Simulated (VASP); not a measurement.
# CdSe: thermal expansion

CdSe, F-43m (no. 216), 216 atoms in the cell. PBE, molecular dynamics; PAW potentials Cd, Se (PBE set).

Ensemble: NpT; Forces from: machine-learned force field; Force field trained on: 24 atoms, 2x2x1 mesh; Temperatures (K): 175, 350, 525, 700.

## Input

INCAR.step1:
```
SYSTEM = CdSe
IBRION = 0 ; ISIF = 3
ISYM = 0 ; LANGEVIN_GAMMA = 5 5
LANGEVIN_GAMMA_L = 5 ; MDALGO = 3
ML_LMLFF = .True. ; ML_MODE = run
ML_OUTBLOCK = 10 ; NSW = 15000
PMASS = 500 ; POTIM = 3.0
RANDOM_SEED = 793596 0 0 ; TEBEG = 175
TEEND = 175
```

INCAR.step2, as INCAR.step1 but for:
```
- TEBEG = 175
- TEEND = 175
+ TEBEG = 350
+ TEEND = 350
```

INCAR.step3 to INCAR.step4 change the same tags again: TEBEG = 525, 700; TEEND = 525, 700.

KPOINTS:
```
k-points
0
Gamma
  1 1 1
```

POSCAR.step1:
```
CdSe
1.0
   18.4216271916      0.0000000000      0.0000000000
    0.0000000000     18.4216271916      0.0000000000
    0.0000000000      0.0000000000     18.4216271916
Cd Se
108 108
Direct
    0.0000000000      0.0000000000      0.0000000000
    0.0000000000      0.0000000000      0.3333333333
    0.0000000000      0.0000000000      0.6666666667
    0.0000000000      0.3333333333      0.0000000000
    0.0000000000      0.3333333333      0.3333333333
    0.0000000000      0.3333333333      0.6666666667
    0.0000000000      0.6666666667      0.0000000000
    0.0000000000      0.6666666667      0.3333333333
    0.0000000000      0.6666666667      0.6666666667
    0.3333333333      0.0000000000      0.0000000000
    0.3333333333      0.0000000000      0.3333333333
    0.3333333333      0.0000000000      0.6666666667
    0.3333333333      0.3333333333      0.0000000000
    0.3333333333      0.3333333333      0.3333333333
    0.3333333333      0.3333333333      0.6666666667
    0.3333333333      0.6666666667      0.0000000000
    0.3333333333      0.6666666667      0.3333333333
    0.3333333333      0.6666666667      0.6666666667
    0.6666666667      0.0000000000      0.0000000000
    0.6666666667      0.0000000000      0.3333333333
    0.6666666667      0.0000000000      0.6666666667
    0.6666666667      0.3333333333      0.0000000000
    0.6666666667      0.3333333333      0.3333333333
    0.6666666667      0.3333333333      0.6666666667
    0.6666666667      0.6666666667      0.0000000000
    0.6666666667      0.6666666667      0.3333333333
    0.6666666667      0.6666666667      0.6666666667
    0.0000000000      0.1666666667      0.1666666667
    0.0000000000      0.1666666667      0.5000000000
    0.0000000000      0.1666666667      0.8333333333
    0.0000000000      0.5000000000      0.1666666667
    0.0000000000      0.5000000000      0.5000000000
    0.0000000000      0.5000000000      0.8333333333
    0.0000000000      0.8333333333      0.1666666667
    0.0000000000      0.8333333333      0.5000000000
    0.0000000000      0.8333333333      0.8333333333
    0.3333333333      0.1666666667      0.1666666667
    0.3333333333      0.1666666667      0.5000000000
    0.3333333333      0.1666666667      0.8333333333
    0.3333333333      0.5000000000      0.1666666667
    0.3333333333      0.5000000000      0.5000000000
    0.3333333333      0.5000000000      0.8333333333
    0.3333333333      0.8333333333      0.1666666667
    0.3333333333      0.8333333333      0.5000000000
    0.3333333333      0.8333333333      0.8333333333
    0.6666666667      0.1666666667      0.1666666667
    0.6666666667      0.1666666667      0.5000000000
    0.6666666667      0.1666666667      0.8333333333
    0.6666666667      0.5000000000      0.1666666667
    0.6666666667      0.5000000000      0.5000000000
    0.6666666667      0.5000000000      0.8333333333
    0.6666666667      0.8333333333      0.1666666667
    0.6666666667      0.8333333333      0.5000000000
    0.6666666667      0.8333333333      0.8333333333
    0.1666666667      0.0000000000      0.1666666667
    0.1666666667      0.0000000000      0.5000000000
    0.1666666667      0.0000000000      0.8333333333
    0.1666666667      0.3333333333      0.1666666667
    0.1666666667      0.3333333333      0.5000000000
    0.1666666667      0.3333333333      0.8333333333
    0.1666666667      0.6666666667      0.1666666667
    0.1666666667      0.6666666667      0.5000000000
    0.1666666667      0.6666666667      0.8333333333
    0.5000000000      0.0000000000      0.1666666667
    0.5000000000      0.0000000000      0.5000000000
    0.5000000000      0.0000000000      0.8333333333
    0.5000000000      0.3333333333      0.1666666667
    0.5000000000      0.3333333333      0.5000000000
    0.5000000000      0.3333333333      0.8333333333
[... 95 lines left out ...]
    0.2500000000      0.0833333333      0.7500000000
    0.2500000000      0.4166666667      0.0833333333
    0.2500000000      0.4166666667      0.4166666667
    0.2500000000      0.4166666667      0.7500000000
    0.2500000000      0.7500000000      0.0833333333
    0.2500000000      0.7500000000      0.4166666667
    0.2500000000      0.7500000000      0.7500000000
    0.5833333333      0.0833333333      0.0833333333
    0.5833333333      0.0833333333      0.4166666667
    0.5833333333      0.0833333333      0.7500000000
    0.5833333333      0.4166666667      0.0833333333
    0.5833333333      0.4166666667      0.4166666667
    0.5833333333      0.4166666667      0.7500000000
    0.5833333333      0.7500000000      0.0833333333
    0.5833333333      0.7500000000      0.4166666667
    0.5833333333      0.7500000000      0.7500000000
    0.9166666667      0.0833333333      0.0833333333
    0.9166666667      0.0833333333      0.4166666667
    0.9166666667      0.0833333333      0.7500000000
    0.9166666667      0.4166666667      0.0833333333
    0.9166666667      0.4166666667      0.4166666667
    0.9166666667      0.4166666667      0.7500000000
    0.9166666667      0.7500000000      0.0833333333
    0.9166666667      0.7500000000      0.4166666667
    0.9166666667      0.7500000000      0.7500000000
    0.2500000000      0.2500000000      0.2500000000
    0.2500000000      0.2500000000      0.5833333333
    0.2500000000      0.2500000000      0.9166666667
    0.2500000000      0.5833333333      0.2500000000
    0.2500000000      0.5833333333      0.5833333333
    0.2500000000      0.5833333333      0.9166666667
    0.2500000000      0.9166666667      0.2500000000
    0.2500000000      0.9166666667      0.5833333333
    0.2500000000      0.9166666667      0.9166666667
    0.5833333333      0.2500000000      0.2500000000
    0.5833333333      0.2500000000      0.5833333333
    0.5833333333      0.2500000000      0.9166666667
    0.5833333333      0.5833333333      0.2500000000
    0.5833333333      0.5833333333      0.5833333333
    0.5833333333      0.5833333333      0.9166666667
    0.5833333333      0.9166666667      0.2500000000
    0.5833333333      0.9166666667      0.5833333333
    0.5833333333      0.9166666667      0.9166666667
    0.9166666667      0.2500000000      0.2500000000
    0.9166666667      0.2500000000      0.5833333333
    0.9166666667      0.2500000000      0.9166666667
    0.9166666667      0.5833333333      0.2500000000
    0.9166666667      0.5833333333      0.5833333333
    0.9166666667      0.5833333333      0.9166666667
    0.9166666667      0.9166666667      0.2500000000
    0.9166666667      0.9166666667      0.5833333333
    0.9166666667      0.9166666667      0.9166666667
```

Commands (each step's output is kept before the next begins):
```
cat potpaw_PBE.64/Cd/POTCAR potpaw_PBE.64/Se/POTCAR > POTCAR
cp ../ML_FF ML_FF
cp INCAR.step1 INCAR
cp POSCAR.step1 POSCAR
mpirun -np 8 vasp_std > vasp.out
cp CONTCAR POSCAR
cp ../ML_FF ML_FF
cp INCAR.step2 INCAR
mpirun -np 8 vasp_std > vasp.out
cp CONTCAR POSCAR
cp ../ML_FF ML_FF
cp INCAR.step3 INCAR
mpirun -np 8 vasp_std > vasp.out
cp CONTCAR POSCAR
cp ../ML_FF ML_FF
cp INCAR.step4 INCAR
mpirun -np 8 vasp_std > vasp.out
```

## Result

- Volume expansion (1/K): 0.0000273
- Heat capacity at constant pressure (kB/atom): 3.19
- Force error on the training data (eV/Å): 0.029
- Energy error on the training data (eV/atom): 0.0009

Averages by temperature:

| Temperature (K) | Volume (Å³/atom) | ± (Å³/atom) | Enthalpy less the first (meV/atom) | Mean square amplitude (Å²) | State |
|---|---|---|---|---|---|
| 175 | 29.794 | 0.003 | 0.0 | 0.0290 | solid |
| 350 | 29.929 | 0.005 | 46.7 | 0.0601 | solid |
| 525 | 30.069 | 0.007 | 94.6 | 0.0946 | solid |
| 700 | 30.226 | 0.009 | 144.4 | 0.1346 | solid |

REPORT:
```
MDALGO =   3
        LANGEVIN_GAMMA =     5.000    5.000
      LANGEVIN_GAMMA_L =     5.000
               SCALING =       0
                 CNEXP =     9.000   14.000
                 PMASS =   500.00000
   LATTICE_CONSTRAINTS =   T T T (X,Y,Z) = 9 degree(s) of freedom
           RANDOM_SEED =            793596                0                0

   original number of atomic DOF:        648
   number of independent constraints:      0
   number of active DOF:                 648

  Atomic velocities initialized by STEP_tb

  Lattice velocities initialized by STEP_tb

========================================
         MD step No.      10
========================================

   p_b>      0.000     -6.289      2.950     -3.339

   t_b>    700.000    648.434    499.402    646.393

  >Energies
                    E_tot             E_pot             E_kin               EPS                ES
   e_b>   -0.55541423E+03   -0.57371239E+03    0.18298160E+02    0.00000000E+00    0.00000000E+00

           RANDOM_SEED =            793596            14454                0

[... steps left out ...]

========================================
         MD step No.   15000
========================================

   p_b>      0.000     -6.417      3.091     -3.327

   t_b>    700.000    675.851    571.275    674.419

  >Energies
                    E_tot             E_pot             E_kin               EPS                ES
   e_b>   -0.55074748E+03   -0.56983901E+03    0.19091525E+02    0.00000000E+00    0.00000000E+00

           RANDOM_SEED =            793596           711314               19
```

REPORT.step1:
```
MDALGO =   3
        LANGEVIN_GAMMA =     5.000    5.000
      LANGEVIN_GAMMA_L =     5.000
               SCALING =       0
                 CNEXP =     9.000   14.000
                 PMASS =   500.00000
   LATTICE_CONSTRAINTS =   T T T (X,Y,Z) = 9 degree(s) of freedom
           RANDOM_SEED =            793596                0                0

   original number of atomic DOF:        648
   number of independent constraints:      0
   number of active DOF:                 648

  Atomic velocities initialized by STEP_tb

  Lattice velocities initialized by STEP_tb

========================================
         MD step No.      10
========================================

   p_b>      0.000     10.391      0.603     10.994

   t_b>    175.000    123.048    735.656    131.440

  >Energies
                    E_tot             E_pot             E_kin               EPS                ES
   e_b>   -0.58583900E+03   -0.58955981E+03    0.37208188E+01    0.00000000E+00    0.00000000E+00

           RANDOM_SEED =            793596            14454                0

[... steps left out ...]

========================================
         MD step No.   15000
========================================

   p_b>      0.000     -2.794      0.805     -1.989

   t_b>    175.000    173.217    136.454    172.714

  >Energies
                    E_tot             E_pot             E_kin               EPS                ES
   e_b>   -0.58144938E+03   -0.58633858E+03    0.48892032E+01    0.00000000E+00    0.00000000E+00

           RANDOM_SEED =            793596           711314               19
```

REPORT.step2:
```
MDALGO =   3
        LANGEVIN_GAMMA =     5.000    5.000
      LANGEVIN_GAMMA_L =     5.000
               SCALING =       0
                 CNEXP =     9.000   14.000
                 PMASS =   500.00000
   LATTICE_CONSTRAINTS =   T T T (X,Y,Z) = 9 degree(s) of freedom
           RANDOM_SEED =            793596                0                0

   original number of atomic DOF:        648
   number of independent constraints:      0
   number of active DOF:                 648

  Atomic velocities initialized by STEP_tb

  Lattice velocities initialized by STEP_tb

========================================
         MD step No.      10
========================================

   p_b>      0.000     -3.340      1.405     -1.935

   t_b>    350.000    302.909    238.458    302.026

  >Energies
                    E_tot             E_pot             E_kin               EPS                ES
   e_b>   -0.57617845E+03   -0.58472823E+03    0.85497889E+01    0.00000000E+00    0.00000000E+00

           RANDOM_SEED =            793596            14454                0

[... steps left out ...]

========================================
         MD step No.   15000
========================================

   p_b>      0.000     -4.256      1.594     -2.662

   t_b>    350.000    345.196    263.748    344.080

  >Energies
                    E_tot             E_pot             E_kin               EPS                ES
   e_b>   -0.57130205E+03   -0.58104230E+03    0.97402539E+01    0.00000000E+00    0.00000000E+00

           RANDOM_SEED =            793596           711314               19
```

REPORT.step3:
```
MDALGO =   3
        LANGEVIN_GAMMA =     5.000    5.000
      LANGEVIN_GAMMA_L =     5.000
               SCALING =       0
                 CNEXP =     9.000   14.000
                 PMASS =   500.00000
   LATTICE_CONSTRAINTS =   T T T (X,Y,Z) = 9 degree(s) of freedom
           RANDOM_SEED =            793596                0                0

   original number of atomic DOF:        648
   number of independent constraints:      0
   number of active DOF:                 648

  Atomic velocities initialized by STEP_tb

  Lattice velocities initialized by STEP_tb

========================================
         MD step No.      10
========================================

   p_b>      0.000     -5.053      2.186     -2.867

   t_b>    525.000    476.738    362.618    475.175

  >Energies
                    E_tot             E_pot             E_kin               EPS                ES
   e_b>   -0.56589777E+03   -0.57934907E+03    0.13451296E+02    0.00000000E+00    0.00000000E+00

           RANDOM_SEED =            793596            14454                0

[... steps left out ...]

========================================
         MD step No.   15000
========================================

   p_b>      0.000     -5.345      2.346     -2.999

   t_b>    525.000    510.504    401.850    509.016

  >Energies
                    E_tot             E_pot             E_kin               EPS                ES
   e_b>   -0.56112245E+03   -0.57553172E+03    0.14409276E+02    0.00000000E+00    0.00000000E+00

           RANDOM_SEED =            793596           711314               19
```

OSZICAR:
```
10 T=   646. E= -.55541423E+03 F= -.57371239E+03 E0= -.57371239E+03  EK= 0.18298E+02 SP= 0.00E+00 SK= 0.00E+00
     20 T=   624. E= -.55478118E+03 F= -.57243479E+03 E0= -.57243479E+03  EK= 0.17654E+02 SP= 0.00E+00 SK= 0.00E+00
     30 T=   557. E= -.55517545E+03 F= -.57093751E+03 E0= -.57093751E+03  EK= 0.15762E+02 SP= 0.00E+00 SK= 0.00E+00
     40 T=   547. E= -.55428673E+03 F= -.56977447E+03 E0= -.56977447E+03  EK= 0.15488E+02 SP= 0.00E+00 SK= 0.00E+00
     50 T=   626. E= -.55317584E+03 F= -.57088565E+03 E0= -.57088565E+03  EK= 0.17710E+02 SP= 0.00E+00 SK= 0.00E+00
     60 T=   690. E= -.55122822E+03 F= -.57075613E+03 E0= -.57075613E+03  EK= 0.19528E+02 SP= 0.00E+00 SK= 0.00E+00
     70 T=   715. E= -.55044405E+03 F= -.57067239E+03 E0= -.57067239E+03  EK= 0.20228E+02 SP= 0.00E+00 SK= 0.00E+00
     80 T=   659. E= -.55046570E+03 F= -.56912983E+03 E0= -.56912983E+03  EK= 0.18664E+02 SP= 0.00E+00 SK= 0.00E+00
     90 T=   660. E= -.55041734E+03 F= -.56910241E+03 E0= -.56910241E+03  EK= 0.18685E+02 SP= 0.00E+00 SK= 0.00E+00
    100 T=   764. E= -.54967961E+03 F= -.57131024E+03 E0= -.57131024E+03  EK= 0.21631E+02 SP= 0.00E+00 SK= 0.00E+00
[... left out ...]
  12690 T=   648. E= -.55155765E+03 F= -.56990881E+03 E0= -.56990881E+03  EK= 0.18351E+02 SP= 0.00E+00 SK= 0.00E+00
  13080 T=   739. E= -.54933454E+03 F= -.57025546E+03 E0= -.57025546E+03  EK= 0.20921E+02 SP= 0.00E+00 SK= 0.00E+00
  13460 T=   722. E= -.55025622E+03 F= -.57068565E+03 E0= -.57068565E+03  EK= 0.20429E+02 SP= 0.00E+00 SK= 0.00E+00
  13850 T=   743. E= -.54867227E+03 F= -.56970126E+03 E0= -.56970126E+03  EK= 0.21029E+02 SP= 0.00E+00 SK= 0.00E+00
  14230 T=   717. E= -.55062546E+03 F= -.57092379E+03 E0= -.57092379E+03  EK= 0.20298E+02 SP= 0.00E+00 SK= 0.00E+00
  14620 T=   780. E= -.54938790E+03 F= -.57145820E+03 E0= -.57145820E+03  EK= 0.22070E+02 SP= 0.00E+00 SK= 0.00E+00
  15000 T=   674. E= -.55074748E+03 F= -.56983901E+03 E0= -.56983901E+03  EK= 0.19092E+02 SP= 0.00E+00 SK= 0.00E+00
```

OSZICAR.step1:
```
10 T=   131. E= -.58583900E+03 F= -.58955981E+03 E0= -.58955981E+03  EK= 0.37208E+01 SP= 0.00E+00 SK= 0.00E+00
     20 T=   111. E= -.58523198E+03 F= -.58837490E+03 E0= -.58837490E+03  EK= 0.31429E+01 SP= 0.00E+00 SK= 0.00E+00
     30 T=   137. E= -.58496744E+03 F= -.58883990E+03 E0= -.58883990E+03  EK= 0.38725E+01 SP= 0.00E+00 SK= 0.00E+00
     40 T=   120. E= -.58471434E+03 F= -.58812192E+03 E0= -.58812192E+03  EK= 0.34076E+01 SP= 0.00E+00 SK= 0.00E+00
     50 T=   110. E= -.58411168E+03 F= -.58721299E+03 E0= -.58721299E+03  EK= 0.31013E+01 SP= 0.00E+00 SK= 0.00E+00
     60 T=   126. E= -.58328899E+03 F= -.58684436E+03 E0= -.58684436E+03  EK= 0.35554E+01 SP= 0.00E+00 SK= 0.00E+00
     70 T=   143. E= -.58284966E+03 F= -.58690124E+03 E0= -.58690124E+03  EK= 0.40516E+01 SP= 0.00E+00 SK= 0.00E+00
     80 T=   149. E= -.58252012E+03 F= -.58672963E+03 E0= -.58672963E+03  EK= 0.42095E+01 SP= 0.00E+00 SK= 0.00E+00
     90 T=   158. E= -.58240495E+03 F= -.58688923E+03 E0= -.58688923E+03  EK= 0.44843E+01 SP= 0.00E+00 SK= 0.00E+00
    100 T=   177. E= -.58213919E+03 F= -.58714788E+03 E0= -.58714788E+03  EK= 0.50087E+01 SP= 0.00E+00 SK= 0.00E+00
[... left out ...]
  12690 T=   173. E= -.58128248E+03 F= -.58618111E+03 E0= -.58618111E+03  EK= 0.48986E+01 SP= 0.00E+00 SK= 0.00E+00
  13080 T=   192. E= -.58141270E+03 F= -.58684819E+03 E0= -.58684819E+03  EK= 0.54355E+01 SP= 0.00E+00 SK= 0.00E+00
  13460 T=   181. E= -.58154425E+03 F= -.58667155E+03 E0= -.58667155E+03  EK= 0.51273E+01 SP= 0.00E+00 SK= 0.00E+00
  13850 T=   175. E= -.58133369E+03 F= -.58629669E+03 E0= -.58629669E+03  EK= 0.49630E+01 SP= 0.00E+00 SK= 0.00E+00
  14230 T=   179. E= -.58169886E+03 F= -.58675846E+03 E0= -.58675846E+03  EK= 0.50596E+01 SP= 0.00E+00 SK= 0.00E+00
  14620 T=   195. E= -.58134689E+03 F= -.58687135E+03 E0= -.58687135E+03  EK= 0.55245E+01 SP= 0.00E+00 SK= 0.00E+00
  15000 T=   173. E= -.58144938E+03 F= -.58633858E+03 E0= -.58633858E+03  EK= 0.48892E+01 SP= 0.00E+00 SK= 0.00E+00
```

OSZICAR.step2:
```
10 T=   302. E= -.57617845E+03 F= -.58472823E+03 E0= -.58472823E+03  EK= 0.85498E+01 SP= 0.00E+00 SK= 0.00E+00
     20 T=   266. E= -.57566179E+03 F= -.58318226E+03 E0= -.58318226E+03  EK= 0.75205E+01 SP= 0.00E+00 SK= 0.00E+00
     30 T=   259. E= -.57563318E+03 F= -.58295251E+03 E0= -.58295251E+03  EK= 0.73193E+01 SP= 0.00E+00 SK= 0.00E+00
     40 T=   262. E= -.57510202E+03 F= -.58252834E+03 E0= -.58252834E+03  EK= 0.74263E+01 SP= 0.00E+00 SK= 0.00E+00
     50 T=   284. E= -.57439981E+03 F= -.58243011E+03 E0= -.58243011E+03  EK= 0.80303E+01 SP= 0.00E+00 SK= 0.00E+00
     60 T=   314. E= -.57319342E+03 F= -.58209549E+03 E0= -.58209549E+03  EK= 0.89021E+01 SP= 0.00E+00 SK= 0.00E+00
     70 T=   325. E= -.57261537E+03 F= -.58182918E+03 E0= -.58182918E+03  EK= 0.92138E+01 SP= 0.00E+00 SK= 0.00E+00
     80 T=   320. E= -.57236757E+03 F= -.58142873E+03 E0= -.58142873E+03  EK= 0.90612E+01 SP= 0.00E+00 SK= 0.00E+00
     90 T=   334. E= -.57219725E+03 F= -.58165374E+03 E0= -.58165374E+03  EK= 0.94565E+01 SP= 0.00E+00 SK= 0.00E+00
    100 T=   363. E= -.57166688E+03 F= -.58195564E+03 E0= -.58195564E+03  EK= 0.10289E+02 SP= 0.00E+00 SK= 0.00E+00
[... left out ...]
  12690 T=   337. E= -.57124480E+03 F= -.58077241E+03 E0= -.58077241E+03  EK= 0.95276E+01 SP= 0.00E+00 SK= 0.00E+00
  13080 T=   381. E= -.57104505E+03 F= -.58182744E+03 E0= -.58182744E+03  EK= 0.10782E+02 SP= 0.00E+00 SK= 0.00E+00
  13460 T=   361. E= -.57146006E+03 F= -.58167342E+03 E0= -.58167342E+03  EK= 0.10213E+02 SP= 0.00E+00 SK= 0.00E+00
  13850 T=   357. E= -.57079110E+03 F= -.58090411E+03 E0= -.58090411E+03  EK= 0.10113E+02 SP= 0.00E+00 SK= 0.00E+00
  14230 T=   352. E= -.57176714E+03 F= -.58172572E+03 E0= -.58172572E+03  EK= 0.99586E+01 SP= 0.00E+00 SK= 0.00E+00
  14620 T=   394. E= -.57095976E+03 F= -.58210579E+03 E0= -.58210579E+03  EK= 0.11146E+02 SP= 0.00E+00 SK= 0.00E+00
  15000 T=   344. E= -.57130205E+03 F= -.58104230E+03 E0= -.58104230E+03  EK= 0.97403E+01 SP= 0.00E+00 SK= 0.00E+00
```

OSZICAR.step3:
```
10 T=   475. E= -.56589777E+03 F= -.57934907E+03 E0= -.57934907E+03  EK= 0.13451E+02 SP= 0.00E+00 SK= 0.00E+00
     20 T=   445. E= -.56536736E+03 F= -.57796162E+03 E0= -.57796162E+03  EK= 0.12594E+02 SP= 0.00E+00 SK= 0.00E+00
     30 T=   405. E= -.56554818E+03 F= -.57700337E+03 E0= -.57700337E+03  EK= 0.11455E+02 SP= 0.00E+00 SK= 0.00E+00
     40 T=   408. E= -.56485728E+03 F= -.57639779E+03 E0= -.57639779E+03  EK= 0.11541E+02 SP= 0.00E+00 SK= 0.00E+00
     50 T=   457. E= -.56402828E+03 F= -.57697003E+03 E0= -.57697003E+03  EK= 0.12942E+02 SP= 0.00E+00 SK= 0.00E+00
     60 T=   504. E= -.56245997E+03 F= -.57673008E+03 E0= -.57673008E+03  EK= 0.14270E+02 SP= 0.00E+00 SK= 0.00E+00
     70 T=   511. E= -.56175864E+03 F= -.57623549E+03 E0= -.57623549E+03  EK= 0.14477E+02 SP= 0.00E+00 SK= 0.00E+00
     80 T=   490. E= -.56157632E+03 F= -.57543419E+03 E0= -.57543419E+03  EK= 0.13858E+02 SP= 0.00E+00 SK= 0.00E+00
     90 T=   505. E= -.56144347E+03 F= -.57572495E+03 E0= -.57572495E+03  EK= 0.14281E+02 SP= 0.00E+00 SK= 0.00E+00
    100 T=   568. E= -.56081739E+03 F= -.57689304E+03 E0= -.57689304E+03  EK= 0.16076E+02 SP= 0.00E+00 SK= 0.00E+00
[... left out ...]
  12690 T=   495. E= -.56136832E+03 F= -.57537050E+03 E0= -.57537050E+03  EK= 0.14002E+02 SP= 0.00E+00 SK= 0.00E+00
  13080 T=   560. E= -.56042264E+03 F= -.57626286E+03 E0= -.57626286E+03  EK= 0.15840E+02 SP= 0.00E+00 SK= 0.00E+00
  13460 T=   544. E= -.56105943E+03 F= -.57646170E+03 E0= -.57646170E+03  EK= 0.15402E+02 SP= 0.00E+00 SK= 0.00E+00
  13850 T=   546. E= -.55994667E+03 F= -.57541374E+03 E0= -.57541374E+03  EK= 0.15467E+02 SP= 0.00E+00 SK= 0.00E+00
  14230 T=   526. E= -.56173745E+03 F= -.57663008E+03 E0= -.57663008E+03  EK= 0.14893E+02 SP= 0.00E+00 SK= 0.00E+00
  14620 T=   594. E= -.56026050E+03 F= -.57707157E+03 E0= -.57707157E+03  EK= 0.16811E+02 SP= 0.00E+00 SK= 0.00E+00
  15000 T=   509. E= -.56112245E+03 F= -.57553172E+03 E0= -.57553172E+03  EK= 0.14409E+02 SP= 0.00E+00 SK= 0.00E+00
```

Limits: the forces come from a machine-learned force field (ML_FF) trained on 24 atoms, 2x2x1 mesh in a run that isn't shown, not from a calculation at each step; the nuclei move classically: heat capacities belong near 3 kB/atom at any temperature, so values far from it show a badly sampled run, and the expansion is too large well below the Debye temperature.

VASP 6.6.1 took 474 s on 8 cores (Intel Xeon Platinum 8259CL @ 2.50GHz (Skylake/Cascade Lake)), a shared host.
